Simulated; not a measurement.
Theory: DFT PBE, scalar-relativistic, plane waves, PAW. Settings: cutoff 420 eV, Γ-centred meshes spaced at most about 0.3 Å⁻¹ (2π included), Gaussian smearing. No spin polarisation.

Each guess is relaxed in cell and atoms at zero pressure, on a coarse mesh first where it starts far from rest and then on a converged one. The steps can't lower the symmetry of the start, but it can rise. Energies are static (0 K, no zero-point motion).

Two unrelaxed guesses for Mg2BeS3:

A.

```yaml
crystal:
  lattice:
    - [3.77106, 0.00000, 0.00000]
    - [-1.88553, 3.26583, 0.00000]
    - [0.00000, 0.00000, 9.30269]
  atoms:
    - { symbol: Mg, position: [0.33333, 0.66667, 0.66867] }
    - { symbol: Mg, position: [0.66667, 0.33333, 0.33133] }
    - { symbol: Be, position: [0.00000, 0.00000, 0.00000] }
    - { symbol: S, position: [0.33333, 0.66667, 0.16576] }
    - { symbol: S, position: [0.66667, 0.33333, 0.83424] }
    - { symbol: S, position: [0.00000, 0.00000, 0.50000] }
```

B.

```yaml
crystal:
  lattice:
    - [3.60944, 0.00000, 0.00000]
    - [0.00000, 3.60944, 0.00000]
    - [0.00000, 0.00000, 7.84260]
  atoms:
    - { symbol: Mg, position: [0.50000, 0.00000, 0.26261] }
    - { symbol: Mg, position: [0.00000, 0.50000, 0.73739] }
    - { symbol: Be, position: [0.00000, 0.00000, 0.00000] }
    - { symbol: S, position: [0.50000, 0.00000, 0.62505] }
    - { symbol: S, position: [0.00000, 0.50000, 0.37495] }
    - { symbol: S, position: [0.50000, 0.50000, 0.00000] }
```

**Question.** Where do they end, and which end is lower?

**Answer.** A ends lower, by 269 meV/atom. A: P-3m1 at 19.1 Å³/atom → P-3m1 at 16.0 Å³/atom; B: P-4m2 at 17.0 Å³/atom → P-4m2 at 23.3 Å³/atom. Counting S atoms around Be and Mg (those within 1.25 times the shortest such distance or 1.15 times the sum of covalent radii, 1.27 where that leaves under three; the shortest distance is added where it exceeds 1.18 times the sum of covalent radii), the end of A has Mg 6, Be 6 from 2.4 Å and the end of B has Mg 5, Be 4 from 2.4 Å. End of A. Conventional cell: a = 3.549 Å, c = 8.797 Å. Mg is surrounded by 6 S at 2.56–2.60 Å; Be is surrounded by 6 S at 2.41 Å; around S on a site of symmetry 3m lie 3 Be at 2.41 Å and 3 Mg at 2.60 Å; 1 more site not described. End of B. Conventional cell: a = 3.416 Å, c = 11.996 Å. Mg has 4 S at 2.44 Å and 1 S at 2.62 Å; Be has 4 S at 2.42 Å; S on a site of symmetry 2mm has 4 Mg at 2.44 Å and 1 Mg at 2.62 Å; 1 more site not described.

Ends held by symmetry can be saddle points. Neither end is the lowest form computed: that has Mg and Be ordered on wurtzite sites, space group Cmc2_1 (No. 36) and lies 205 meV/atom below the better end. Weakly bound directions are ill-defined at this level, which has no dispersion term (P-4m2), and this can change margins and order among such cells. Some structure types and database cells were kept out of the candidates from the start, so a known form may be missing.
